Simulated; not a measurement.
The cell is built from the rocksalt type as a first guess.

LuBi: DFT, PBE, PAW with the program's default frozen-core files, scalar-relativistic.

The relaxation starts from this cell:

```
CELL_PARAMETERS angstrom
0.00000 3.18917 3.18917
3.18917 0.00000 3.18917
3.18917 3.18917 0.00000
ATOMIC_POSITIONS crystal
Lu 0.00000 0.00000 0.00000
Bi 0.50000 0.50000 0.50000
```

Output:

```
Engine: dft
Pseudopotentials: kind: paw
Pseudopotential: Lu, paw, valence charge 25, recommended cutoff 420 eV (normal)
Pseudopotential: Bi, paw, valence charge 15, recommended cutoff 420 eV (normal)
Functional definition: PBE
  parameter kappa = 0.804
  parameter beta = 0.06672455060314922
  exchange = pbe_x(kappa = kappa, mu = beta*pi^2/3)
  correlation = pbe_c(beta = beta)
Crystal: 2 atoms, lattice volume = 64.873 Å³
Basis set: ecut = 420 eV, 1243 PW (Γ), exchange–correlation on 64×64×64 points (8 copies of the dense FFT grid, shifted against one another)
Bands: 24, of which v1, the nominal top of the filled ones, is band 20 counted from 1 (19 counted from 0)
Symmetry: 48 space group operations
Space group: Fm-3m (ITA 225), of the structure as read, at distance tolerance 4.0e-5 Å
k-points: 47 of 1000
Non-local potential: Lu, projectors of the file, l = 0: 3, l = 1: 2, l = 2: 2, l = 3: 3
Non-local potential: Bi, projectors of the file, l = 0: 2, l = 1: 2, l = 2: 2, l = 3: 2
PAW form: soft (Blöchl's): semilocal exchange-correlation on the pseudo side does not see the compensation charge
PAW one-centre angular grid: Lu, 590 points (default); XC on 64 Gauss nodes
PAW one-centre angular grid: Bi, 590 points (default); XC on 64 Gauss nodes
Initial density: superposition of atomic densities (neutral atoms: chi_scale 0, normalization atom), corrected by the library's trained network
Initial wavefunctions: pseudopotential atomic-orbital guess
Functional: x = pbe(κ = 0.804, μ = 0.2195149727645171), c = pbe(β = 0.06672455060314922)
SCF iter   1: F=—  HF=-27130.366322 eV  |F-HF|=—  |Δ(HF+E_count)|=         —  Δρ=1.47e-3  dr2=2.22e-3  ethr=1.77e-3  ⟨swp⟩=5.5  Hψ=5275  notcnv=0
preconditioner: auto → none  [insulator: Δε(μ)=0.264 eV  Ē_g=15.610 eV  σ=0.080 eV  W_gap=0.55  n_scr=14 (ndim 8)  ℏωp=28.4 eV  f_vac=0.000  D(μ)=0.38/eV (n_scr^D=0)  ε∞_Penn≈4.3]
SCF iter   2: F=—  HF=-27130.362877 eV  |F-HF|=—  |Δ(HF+E_count)|=   3.44e-3  Δρ=8.18e-4  dr2=3.84e-4  ethr=5.55e-6  ⟨swp⟩=3.4  Hψ=3346  notcnv=0
SCF iter   3: F=—  HF=-27130.362566 eV  |F-HF|=—  |Δ(HF+E_count)|=   3.12e-4  Δρ=4.58e-4  dr2=1.04e-4  ethr=9.61e-7  ⟨swp⟩=3.0  Hψ=2463  notcnv=0
SCF iter   4: F=—  HF=-27130.362577 eV  |F-HF|=—  |Δ(HF+E_count)|=   1.13e-5  Δρ=1.98e-4  dr2=1.47e-5  ethr=2.59e-7  ⟨swp⟩=2.0  Hψ=1960  notcnv=0
SCF iter   5: F=—  HF=-27130.362585 eV  |F-HF|=—  |Δ(HF+E_count)|=   7.98e-6  Δρ=4.10e-5  dr2=1.07e-6  ethr=3.68e-8  ⟨swp⟩=2.6  Hψ=2119  notcnv=0
SCF iter   6: F=-27130.362586 eV  HF=-27130.362586 eV  |F-HF|=1.27e-8  |Δ(HF+E_count)|=   5.64e-7  Δρ=7.98e-6  dr2=2.56e-8  ethr=2.50e-10  ⟨swp⟩=5.8  Hψ=7456  notcnv=0
SCF 1 converged in 6 iterations: F = -27130.362586 eV  dr2 = 2.56e-8
  greatest PAW one-centre occupation: 0.998 electrons in one spin orbital (limit 2), on the Lu atom at site 0 (counted from 0), in its partial waves of l = 0
relax step   1: F+E_penalty+E_count = -27130.36258557 eV  Δ(F+E_penalty+E_count) = +0.000e0 eV  max|allowed force component| = 6.196e-29 eV/Å  Δτ_max = 0.0000 Å  P = -3.242 GPa  Ω = 64.873 Å³  (6 SCF iters, dr2 threshold 1.00e-7 eV, accepted)
Crystal: 2 atoms, lattice volume = 58.864 Å³
Basis set: ecut = 420 eV, 1139 PW (Γ), exchange–correlation on 64×64×64 points (8 copies of the dense FFT grid, shifted against one another)
Initial density: handed on by an earlier stage of this run
Initial wavefunctions: those handed on with the density
iter 1 solved again at ethr=8.86e-5 eV; its pass at ethr=3.10e-3 eV (dr2=3.54e-2 eV) is discarded
SCF iter   1: F=—  HF=-27130.414394 eV  |F-HF|=—  |Δ(HF+E_count)|=         —  Δρ=5.17e-3  dr2=3.71e-2  ethr=8.86e-5  ⟨swp⟩=2.0  Hψ=8654  notcnv=0
preconditioner: auto → Kerker (q_TF=auto, 2.558 Å⁻¹)  [metal: Δε(μ)=0.164 eV  Ē_g=15.742 eV  σ=0.080 eV  W_gap=0.40  n_scr=14 (ndim 8)  ℏωp=29.8 eV  f_vac=0.000  D(μ)=0.31/eV (n_scr^D=0)]
SCF iter   2: F=—  HF=-27130.405449 eV  |F-HF|=—  |Δ(HF+E_count)|=   8.95e-3  Δρ=3.31e-3  dr2=1.53e-2  ethr=8.86e-5  ⟨swp⟩=2.0  Hψ=1236  notcnv=0
SCF iter   3: F=—  HF=-27130.401550 eV  |F-HF|=—  |Δ(HF+E_count)|=   3.90e-3  Δρ=8.83e-4  dr2=5.20e-4  ethr=3.82e-5  ⟨swp⟩=2.0  Hψ=2066  notcnv=0
SCF iter   4: F=—  HF=-27130.400941 eV  |F-HF|=—  |Δ(HF+E_count)|=   6.09e-4  Δρ=7.46e-4  dr2=3.12e-4  ethr=1.30e-6  ⟨swp⟩=3.0  Hψ=2425  notcnv=0
SCF iter   5: F=—  HF=-27130.401004 eV  |F-HF|=—  |Δ(HF+E_count)|=   6.31e-5  Δρ=4.98e-4  dr2=2.69e-4  ethr=7.80e-7  ⟨swp⟩=2.1  Hψ=2428  notcnv=0
SCF iter   6: F=—  HF=-27130.400892 eV  |F-HF|=—  |Δ(HF+E_count)|=   1.12e-4  Δρ=1.43e-4  dr2=2.53e-5  ethr=6.72e-7  ⟨swp⟩=2.0  Hψ=1884  notcnv=0
SCF iter   7: F=—  HF=-27130.400906 eV  |F-HF|=—  |Δ(HF+E_count)|=   1.37e-5  Δρ=4.54e-5  dr2=2.24e-6  ethr=6.32e-8  ⟨swp⟩=2.2  Hψ=2154  notcnv=0
SCF iter   8: F=—  HF=-27130.400906 eV  |F-HF|=—  |Δ(HF+E_count)|=   3.56e-7  Δρ=2.18e-5  dr2=4.48e-7  ethr=5.60e-9  ⟨swp⟩=2.1  Hψ=2077  notcnv=0
SCF iter   9: F=-27130.400906 eV  HF=-27130.400906 eV  |F-HF|=1.52e-8  |Δ(HF+E_count)|=   8.97e-8  Δρ=4.25e-6  dr2=7.93e-9  ethr=5.00e-10  ⟨swp⟩=6.8  Hψ=6263  notcnv=0
SCF 2 converged in 9 iterations: F = -27130.400906 eV  dr2 = 7.93e-9
relax step   2: F+E_penalty+E_count = -27130.40090624 eV  Δ(F+E_penalty+E_count) = -3.832e-2 eV  max|allowed force component| = 2.090e-29 eV/Å  Δτ_max = 0.0000 Å  P = +1.695 GPa  Ω = 58.864 Å³  energy of the carried Pulay correction = +1.355e-3 eV  (9 SCF iters, dr2 threshold 2.00e-7 eV, accepted)
Crystal: 2 atoms, lattice volume = 60.797 Å³
iter 1 solved again at ethr=1.20e-5 eV; its pass at ethr=3.10e-3 eV (dr2=4.81e-3 eV) is discarded
SCF iter   1: F=—  HF=-27130.411009 eV  |F-HF|=—  |Δ(HF+E_count)|=         —  Δρ=1.80e-3  dr2=4.81e-3  ethr=1.20e-5  ⟨swp⟩=2.1  Hψ=7776  notcnv=0
preconditioner: auto → Kerker (q_TF=auto, 2.544 Å⁻¹)  [metal: Δε(μ)=0.032 eV  Ē_g=15.749 eV  σ=0.080 eV  W_gap=0.10  n_scr=14 (ndim 8)  ℏωp=29.4 eV  f_vac=0.000  D(μ)=0.36/eV (n_scr^D=0)]
SCF iter   2: F=—  HF=-27130.409892 eV  |F-HF|=—  |Δ(HF+E_count)|=   1.12e-3  Δρ=1.12e-3  dr2=1.86e-3  ethr=1.20e-5  ⟨swp⟩=2.0  Hψ=1265  notcnv=0
SCF iter   3: F=—  HF=-27130.409448 eV  |F-HF|=—  |Δ(HF+E_count)|=   4.44e-4  Δρ=3.79e-4  dr2=7.72e-5  ethr=4.64e-6  ⟨swp⟩=2.0  Hψ=1912  notcnv=0
SCF iter   4: F=—  HF=-27130.409275 eV  |F-HF|=—  |Δ(HF+E_count)|=   1.73e-4  Δρ=2.01e-4  dr2=2.56e-5  ethr=1.93e-7  ⟨swp⟩=3.0  Hψ=2631  notcnv=0
SCF iter   5: F=—  HF=-27130.409288 eV  |F-HF|=—  |Δ(HF+E_count)|=   1.24e-5  Δρ=1.40e-4  dr2=1.87e-5  ethr=6.40e-8  ⟨swp⟩=2.5  Hψ=2101  notcnv=0
SCF iter   6: F=—  HF=-27130.409281 eV  |F-HF|=—  |Δ(HF+E_count)|=   6.59e-6  Δρ=3.25e-5  dr2=1.08e-6  ethr=4.69e-8  ⟨swp⟩=2.0  Hψ=1946  notcnv=0
SCF iter   7: F=—  HF=-27130.409281 eV  |F-HF|=—  |Δ(HF+E_count)|=   2.19e-9  Δρ=1.39e-5  dr2=2.13e-7  ethr=2.71e-9  ⟨swp⟩=2.0  Hψ=1955  notcnv=0
SCF iter   8: F=-27130.409281 eV  HF=-27130.409281 eV  |F-HF|=1.17e-8  |Δ(HF+E_count)|=   1.52e-8  Δρ=8.03e-6  dr2=3.97e-8  ethr=5.00e-10  ⟨swp⟩=6.2  Hψ=5815  notcnv=0
SCF 3 converged in 8 iterations: F = -27130.409281 eV  dr2 = 3.97e-8
relax step   3: F+E_penalty+E_count = -27130.40928092 eV  Δ(F+E_penalty+E_count) = -8.375e-3 eV  max|allowed force component| = 1.946e-29 eV/Å  Δτ_max = 0.0000 Å  P = -0.179 GPa  Ω = 60.797 Å³  energy of the carried Pulay correction = +9.048e-4 eV  (8 SCF iters, dr2 threshold 2.00e-7 eV, accepted)
Crystal: 2 atoms, lattice volume = 60.606 Å³
iter 1 solved again at ethr=7.41e-8 eV; its pass at ethr=3.10e-3 eV (dr2=2.96e-5 eV) is discarded
SCF iter   1: F=—  HF=-27130.409451 eV  |F-HF|=—  |Δ(HF+E_count)|=         —  Δρ=1.69e-4  dr2=4.25e-5  ethr=7.41e-8  ⟨swp⟩=3.0  Hψ=7559  notcnv=0
preconditioner: auto → Kerker (q_TF=auto, 2.546 Å⁻¹)  [metal: Δε(μ)=0.040 eV  Ē_g=15.736 eV  σ=0.080 eV  W_gap=0.13  n_scr=14 (ndim 8)  ℏωp=29.4 eV  f_vac=0.000  D(μ)=0.36/eV (n_scr^D=0)]
SCF iter   2: F=—  HF=-27130.409442 eV  |F-HF|=—  |Δ(HF+E_count)|=   9.05e-6  Δρ=1.03e-4  dr2=1.55e-5  ethr=7.41e-8  ⟨swp⟩=2.1  Hψ=1411  notcnv=0
SCF iter   3: F=—  HF=-27130.409439 eV  |F-HF|=—  |Δ(HF+E_count)|=   3.54e-6  Δρ=4.14e-5  dr2=9.44e-7  ethr=3.87e-8  ⟨swp⟩=2.1  Hψ=1912  notcnv=0
SCF iter   4: F=—  HF=-27130.409437 eV  |F-HF|=—  |Δ(HF+E_count)|=   1.91e-6  Δρ=1.71e-5  dr2=1.69e-7  ethr=2.36e-9  ⟨swp⟩=3.0  Hψ=2690  notcnv=0
SCF iter   5: F=—  HF=-27130.409437 eV  |F-HF|=—  |Δ(HF+E_count)|=   8.94e-8  Δρ=1.12e-5  dr2=8.99e-8  ethr=2.01e-10  ⟨swp⟩=7.0  Hψ=6660  notcnv=0
SCF iter   6: F=-27130.409437 eV  HF=-27130.409437 eV  |F-HF|=4.44e-9  |Δ(HF+E_count)|=   3.15e-8  Δρ=2.78e-6  dr2=8.08e-9  ethr=2.01e-10  ⟨swp⟩=6.3  Hψ=5584  notcnv=0
SCF 4 converged in 6 iterations: F = -27130.409437 eV  dr2 = 8.08e-9
relax step   4: F+E_penalty+E_count = -27130.40943682 eV  Δ(F+E_penalty+E_count) = -1.559e-4 eV  max|allowed force component| = 2.935e-29 eV/Å  Δτ_max = 0.0000 Å  P = -0.008 GPa  Ω = 60.606 Å³  energy of the carried Pulay correction = +9.486e-4 eV  (6 SCF iters, dr2 threshold 8.05e-8 eV, accepted)
Basis set: ecut = 420 eV, 1243 PW (Γ), exchange–correlation on 60×60×60 points (8 copies of the dense FFT grid, shifted against one another)
Initial wavefunctions: pseudopotential atomic-orbital guess (no wavefunctions were taken with the density)
iter 1 solved again at ethr=2.50e-8 eV; its pass at ethr=3.10e-3 eV (dr2=1.00e-5 eV) is discarded
SCF iter   1: F=—  HF=-27130.408581 eV  |F-HF|=—  |Δ(HF+E_count)|=         —  Δρ=8.44e-5  dr2=7.67e-7  ethr=2.50e-8  ⟨swp⟩=6.1  Hψ=11074  notcnv=0
preconditioner: auto → Kerker (q_TF=auto, 2.546 Å⁻¹)  [metal: Δε(μ)=0.040 eV  Ē_g=15.737 eV  σ=0.080 eV  W_gap=0.12  n_scr=14 (ndim 8)  ℏωp=29.4 eV  f_vac=0.000  D(μ)=0.36/eV (n_scr^D=0)]
SCF iter   2: F=—  HF=-27130.408579 eV  |F-HF|=—  |Δ(HF+E_count)|=   2.17e-6  Δρ=5.28e-5  dr2=5.78e-7  ethr=1.92e-9  ⟨swp⟩=3.3  Hψ=2644  notcnv=0
SCF iter   3: F=—  HF=-27130.408579 eV  |F-HF|=—  |Δ(HF+E_count)|=   9.01e-8  Δρ=3.15e-5  dr2=1.15e-7  ethr=1.44e-9  ⟨swp⟩=2.0  Hψ=2030  notcnv=0
SCF iter   4: F=—  HF=-27130.408579 eV  |F-HF|=—  |Δ(HF+E_count)|=   5.75e-8  Δρ=9.32e-6  dr2=1.11e-8  ethr=2.89e-10  ⟨swp⟩=2.5  Hψ=2064  notcnv=0
SCF iter   5: F=—  HF=-27130.408579 eV  |F-HF|=—  |Δ(HF+E_count)|=   9.40e-9  Δρ=1.83e-6  dr2=5.67e-10  ethr=2.77e-11  ⟨swp⟩=2.6  Hψ=2107  notcnv=0
SCF iter   6: F=—  HF=-27130.408579 eV  |F-HF|=—  |Δ(HF+E_count)|=  3.13e-10  Δρ=3.93e-7  dr2=5.95e-11  ethr=1.42e-12  ⟨swp⟩=2.4  Hψ=2088  notcnv=0
SCF iter   7: F=-27130.408579 eV  HF=-27130.408579 eV  |F-HF|=0.00e0  |Δ(HF+E_count)|=  2.91e-11  Δρ=1.34e-7  dr2=1.68e-11  ethr=1.00e-12  ⟨swp⟩=7.9  Hψ=7695  notcnv=0
SCF 5 converged in 7 iterations: F = -27130.408579 eV  dr2 = 1.68e-11
relax step   5: F+E_penalty+E_count = -27130.40857857 eV  Δ(F+E_penalty+E_count) = +8.582e-4 eV  max|allowed force component| = 1.052e-29 eV/Å  Δτ_max = 0.0000 Å  P = -0.016 GPa  Ω = 60.606 Å³  stress off target by 1.61e-2 GPa  SCF on the basis re-selected at this cell (its energy is not comparable with the rows above)  (7 SCF iters)
basis re-selected at this cell: Δ(F+E_penalty+E_count) = +8.582e-4 eV, ΔP = -0.008 GPa vs the last step (what re-selecting the basis moved, of the pressure what is left beyond the Pulay correction that the steps carried, after the strain that the cell walked since its last selection, with what the two solves' SCF thresholds leave and, on support functions, any second-order correction that the steps lacked; it is no measure of the basis error at this ecutwfc). The dense FFT grid was sized anew with the basis: this SCF ran on 30×30×30 points, the steps before it on 32×32×32, so part of this shift can come from that change (see relax.cell in the input reference). This SCF's stress stands 1.61e-2 GPa from its target on what of the cell is left free (relax.cell.stress_tol is 5.00e-2 GPa) and its largest allowed force component is 1.05e-29 eV/Å (relax.f_tol is 5.00e-3 eV/Å): within both
SCF converged after 7 iterations
Free energy (F): -27130.408579 eV
Harris-Foulkes:  -27130.408579 eV  (|F-HF|=0.00e0)
Internal energy: -27130.401526 eV  (E = F + TS)
E sigma→0 (E₀):  -27130.405052 eV
Entropy (-TS):   -0.007052 eV (-3.526 meV/atom)
Fermi energy:    12.581679 eV
--- Per-component energies (eV) ---
  E_band       = -114.389809
  E_kinetic    = 721.526093
  E_local      = -8636.004562  (includes V_loc(G=0)·N_el)
  E_nonlocal   = 1133.637524
  E_hartree    = 3500.630527
  E_xc         = -368.821519
  E_vxc        = -402.064599  (∫ρ·V_xc dr)
  E_paw        = -18037.697776  (= ΣΔE_a)
  E_vpaw       = 67.255269  (= ΣTr[D̂ρ^β])
  E_aug_tail   = -0.000403  (compensation charges beyond the density's cutoff)
  E_ewald      = -5443.671411
  E_smearing   = -0.007052  (= −TS)
  E_closure    = 0.000000  (closes the sum)
  Σ components = -27130.408579   (vs F -27130.408579, Δ=0.00e0)
--- Forces (eV/Å), atoms counted from 1 ---
  atom   1  Lu     0.00000000     0.00000000     0.00000000
  atom   2  Bi     0.00000000    -0.00000000    -0.00000000
  max |Σ_I F_I| component: 2.95e-29 eV/Å
--- Stress (GPa, compression-positive) ---
       -0.016085      -0.000000       0.000000
       -0.000000      -0.016085      -0.000000
       -0.000000       0.000000      -0.016085
  P = ⅓ Tr σ = -0.0161 GPa (-0.161 kbar)
--- Relaxed structure (4 steps of the walk, 4 accepted, 1 SCFs on fresh bases) ---
  F+E_penalty+E_count = -27130.40857857 eV   max|allowed force component| = 1.052e-29 eV/Å   (the final SCF, on the basis selected at the relaxed cell)
  cell:  # Å, volume = 60.6063 Å³
    - [2.390163406987019e-34, 3.1176640933316975, 3.1176640933316975]
    - [3.1176640933316975, 6.2139654244922e-34, 3.1176640933316975]
    - [3.1176640933316975, 3.1176640933316975, -1.8090843709612832e-33]
  atoms:
    - { symbol: Lu, position: [3.7743566330668546e-36, -2.5162377554130865e-36, -4.5292279595806556e-35] }
    - { symbol: Bi, position: [0.5, 0.5, 0.5] }
```

Run time: the run behind this (2 atoms in its input) took 23 s on one thread of Intel Xeon Platinum 8259CL (Skylake/Cascade Lake). The command was `dft run input.yaml --threads 1 --pin off --max-ram 2048MiB --backend cpu --events-out ev --progress --plain --runs-dir out`. The host was shared, and the program was a development build.
